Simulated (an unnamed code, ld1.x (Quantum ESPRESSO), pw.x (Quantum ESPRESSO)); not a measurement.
## pw.x on sc Si: one setting changed

Potential: norm-conserving Troullier–Martins (Kleinman–Bylander form), ld1.x (Quantum ESPRESSO) 7.5, PBE; core [Ne], reference 3s2 3p2; waves: 3p (bound): rc 2.25 bohr; 3d channel at -0.15 Ry: rc 1.90 bohr; 3s (bound): rc 1.95 bohr; local part: the s channel; core correction: none.

The reference run (k-mesh 13³, cutoffs 45/180 Ry, Fermi–Dirac 0.01 Ry, mixing_beta 0.4, conv_thr 1e-9, no spin) gives -0.13 GPa at 16.322 Å³/atom, where all-electron LAPW gives -0.08 GPa. This run, with its own iteration cap, changes k-mesh points per axis to 1, a wrong or extreme entry chosen on purpose.

```
&control
  calculation='scf', prefix='x', pseudo_dir='./', outdir='./tmp', tstress=.true., disk_io='none'
/
&system
  ibrav=0, nat=1, ntyp=1, ecutwfc=45, ecutrho=180, nbnd=9,
  occupations='smearing', smearing='fd', degauss=0.01
/
&electrons
  conv_thr=1e-09, mixing_beta=0.4, electron_maxstep=70
/
ATOMIC_SPECIES
Si 1.0 Si.UPF
CELL_PARAMETERS angstrom
  2.53663389 0.00000000 0.00000000
  0.00000000 2.53663389 0.00000000
  0.00000000 0.00000000 2.53663389
ATOMIC_POSITIONS crystal
Si 0.0000 0.0000 0.0000
K_POINTS automatic
1 1 1 0 0 0
```

```bash
pw.x < Si.scf.in > Si.scf.out
```

How does the run end?

It converges in 12 iterations; the free energy moves by +8.84 eV/atom and the pressure by -24.98 GPa. The result is not a property of the crystal.

```
Message from routine setup:
     using ibrav=0 with symmetry is DISCOURAGED, use correct ibrav instead
     lattice parameter (alat)  =       4.7935  a.u.
     unit-cell volume          =     110.1463 (a.u.)^3
     number of electrons       =         4.00
     number of Kohn-Sham states=            9
     kinetic-energy cutoff     =      45.0000  Ry
     charge density cutoff     =     180.0000  Ry
     scf convergence threshold =      1.0E-09
     Exchange-correlation= PBE
     number of k points=     1  Fermi-Dirac smearing, width (Ry)=  0.0100
     iteration #  1     ecut=    45.00 Ry     beta= 0.40
     total energy              =      -7.19976638 Ry
     estimated scf accuracy    <       0.00939953 Ry
     iteration #  2     ecut=    45.00 Ry     beta= 0.40
     total energy              =      -7.19973042 Ry
     estimated scf accuracy    <       0.00610145 Ry
     iteration #  3     ecut=    45.00 Ry     beta= 0.40
     total energy              =      -7.20620880 Ry
     estimated scf accuracy    <       0.00039504 Ry
     iteration #  4     ecut=    45.00 Ry     beta= 0.40
     total energy              =      -7.20725300 Ry
     estimated scf accuracy    <       0.00006442 Ry
     iteration #  5     ecut=    45.00 Ry     beta= 0.40
     total energy              =      -7.20638602 Ry
     estimated scf accuracy    <       0.00001170 Ry
     iteration #  6     ecut=    45.00 Ry     beta= 0.40
     total energy              =      -7.20715479 Ry
     estimated scf accuracy    <       0.00037534 Ry
     iteration #  7     ecut=    45.00 Ry     beta= 0.40
     total energy              =      -7.20733796 Ry
     estimated scf accuracy    <       0.00000044 Ry
     iteration #  8     ecut=    45.00 Ry     beta= 0.40
     total energy              =      -7.20733737 Ry
     estimated scf accuracy    <       0.00000085 Ry
     iteration #  9     ecut=    45.00 Ry     beta= 0.40
     total energy              =      -7.20733908 Ry
     estimated scf accuracy    <       0.00000023 Ry
     iteration # 10     ecut=    45.00 Ry     beta= 0.40
     total energy              =      -7.20733933 Ry
     estimated scf accuracy    <          3.4E-09 Ry
     iteration # 11     ecut=    45.00 Ry     beta= 0.40
     total energy              =      -7.20733933 Ry
     estimated scf accuracy    <          1.3E-09 Ry
     iteration # 12     ecut=    45.00 Ry     beta= 0.40
     the Fermi energy is    16.0269 ev
!    total energy              =      -7.20733933 Ry
     estimated scf accuracy    <          2.8E-11 Ry
     smearing contrib. (-TS)   =      -0.03143915 Ry
     The total energy is F=E-TS. E is the sum of the following terms:
     one-electron contribution =       4.57942416 Ry
     hartree contribution      =       0.17715641 Ry
     xc contribution           =      -2.46208342 Ry
     ewald contribution        =      -9.47039733 Ry
     convergence has been achieved in  12 iterations
          total   stress  (Ry/bohr**3)                   (kbar)     P=     -251.14
     Message from routine punch:
     Nothing written, as per user request (disk_io='none')
```

The run took about 0.3 s on one core of a shared host (Neoverse-V1, 32 threads, 247 GiB, load 20).
